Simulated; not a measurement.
# LaMg₃: pressure against volume ratio

Results calculated with an electronic-structure code, not measured. Plane-wave density functional theory, PAW datasets, Gaussian smearing 0.05 eV: equation of state, the given cell scaled in volume with shape and atoms relaxed at each volume.

The cell before it is scaled or strained (space group Fm-3m, No. 225):
```
CELL_PARAMETERS angstrom
0.00000 3.71500 3.71500
3.71500 0.00000 3.71500
3.71500 3.71500 0.00000
ATOMIC_POSITIONS crystal
La 0.00000 0.00000 0.00000
Mg 0.50000 0.50000 0.50000
Mg 0.25000 0.25000 0.25000
Mg 0.75000 0.75000 0.75000
```

Settings of every row: paw set soft_2; functional PBEsol; spin treatment none; moment partition spheres; spin axis none; wave cutoff 420 eV; k mesh 8x8x8; symmetry use detected.

Atom hubbard u: 0 on all atoms.

```
row  volume ratio  V (Å³/atom)  pressure (GPa)  energy above given cell (meV per atom)
  1          0.96        24.61           1.707                                    5.34
  2          0.98       25.123           0.807                                    1.29
  3             1       25.635               ?                                       ?
  4          1.02       26.148          -0.759                                    1.22
  5          1.04       26.661          -1.439                                    4.75
```

Question: what pressure should row 3 give?

Worked fit of pressure. Take u = (V_r/V)^(2/3) − 1 with V_r = 25.636 Å³ an atom, which is twice the finite (Eulerian) strain; such expansions in the strain, on which the Birch-Murnaghan equation of state is built, carry the rest volume and the bulk modulus. The shown rows have u = 0.0276, 0.01357, -0.0131, -0.0258. Least squares give pressure = −0.0134 + 58.671 × u + 132.5 × u² GPa; a straight line predicts inner rows, each left out in turn, worse (root mean square 0.055 against 0.00053 GPa). All shown rows lie on it to the printed digit. The pressure vanishes at u = 0.0002, or V = 25.63 Å³ an atom, and there the bulk modulus with shape and atoms relaxed is B = −V dP/dV = (2/3)(1 + u) dP/du = 39.2 GPa. The withheld row has u = 3e-05, so the fit gives −0.0134 + 58.671 × (3e-05) + 132.5 × (3e-05)² = -0.012 GPa.

The calculation gave -0.013 GPa. The fit lies 0.001 GPa (7.7 % of the value, 0.032 % of the column's range) above it, one unit of the last digit.

The other values of row 3: energy above given cell 0 meV per atom.

Cost: 5 of the runs behind this (PBEsol single point; inputs of 4 atoms) needed 2.1 to 12 s of wall time each (median 2.2 s), on 4 threads (processor not recorded). The program was a development build.
